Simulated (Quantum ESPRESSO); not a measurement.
## TaTe: phonon spectrum and thermodynamics under several settings

```
CELL_PARAMETERS angstrom
3.61695 0.00000 0.00000
0.00000 3.61695 0.00000
0.00000 0.00000 3.61695
ATOMIC_POSITIONS crystal
Ta 0.00000 0.00000 0.00000
Te 0.50000 0.50000 0.50000
```

The cell was built by a generator and needn't be a form met in nature.

All runs used Quantum ESPRESSO 7.5; k mesh 4 × 4 × 4, shifted; relaxed cell; no spin polarisation; cutoff 612 eV; occupations fermi-dirac, width 0.05 eV; q mesh 2 × 2 × 2.

| level | potentials | volume (Å³/atom) | highest frequency (cm⁻¹) | zero-point energy (meV/atom) | entropy at room temperature (k_B/atom) |
| --- | --- | --- | --- | --- | --- |
| LDA | GBRV 1.5 LDA | ? | ? | ? | ? |
| PBEsol | GBRV 1.5 PBEsol | 19.47 | 172 | 19.4 | 5.42 |

Q: What stands in the row left open?

A: Volume 19.14 Å³/atom; highest frequency 176 cm⁻¹; zero-point energy 19.9 meV/atom; entropy at room temperature 5.33 k_B/atom.

Caveats: all runs use coarse meshes; the mesh is thin for the phonons of a metal; the volume moved by over 15 % at a fixed basis, so the end points are rough.

For the row left open. Caveat: the k mesh is coarse (spacing up to 0.43 Å⁻¹), so the values aren't converged; the mesh is thin for the phonons of a metal; the volume moved by over 15 % at a fixed basis, so the end points are rough; the q mesh is small, so phonon branches between its points and thermal values are rough.

Run times: of two timed runs behind this, the shorter took 3 min of wall time and the longer 3.5 min, on one thread of Intel Xeon 6975P-C (Granite Rapids). The hosts were shared with other jobs.
